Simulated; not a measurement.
# Relaxing Ca3Zr

All numbers below come from DFT PBE, scalar-relativistic, plane waves, PAW. Cutoff 420 eV, Γ-centred k mesh, Gaussian smearing, no spin polarisation in the final step.

A relaxed cell is given with its space group left out.

```
CELL_PARAMETERS angstrom
0.00000 4.07873 4.07873
4.07873 0.00000 4.07873
4.07873 4.07873 0.00000
ATOMIC_POSITIONS crystal
Ca 0.50000 0.50000 0.50000
Ca 0.25000 0.25000 0.25000
Ca 0.75000 0.75000 0.75000
Zr 0.00000 0.00000 0.00000
```

Energies over the elements count from the elements' standard structures at the same level, with no empirical corrections.

(1) What space group does it have?

(2) How far does it lie from the elements in energy?

(3) Is it a metal?

Results:

(1) Fm-3m (No. 225). Conventional cell: a = 8.157 Å. Ca on Wyckoff site b (1 atom of the primitive cell) is coordinated by 8 Ca at 3.53 Å and 6 Zr at 4.08 Å; Ca on Wyckoff site c (2 atoms of the primitive cell) has 4 Ca at 3.53 Å, 4 Zr at 3.53 Å and 6 Ca at 4.08 Å; around Zr lie 8 Ca at 3.53 Å and 6 Ca at 4.08 Å.

(2) 0.40 eV/atom.

(3) Yes, bands cross the Fermi level on the 10×10×10 mesh.

The final run used a 10×10×10 mesh on its 4-atom cell and 0.10 eV smearing. The k mesh leaves about 4 meV/atom of noise in metals. The cell came from a trial start, so Ca3Zr may not exist in this structure.

Cost: 3 runs of about 0.27 core-minutes in all, on Intel Xeon 6975P-C (Granite Rapids) (shared hosts).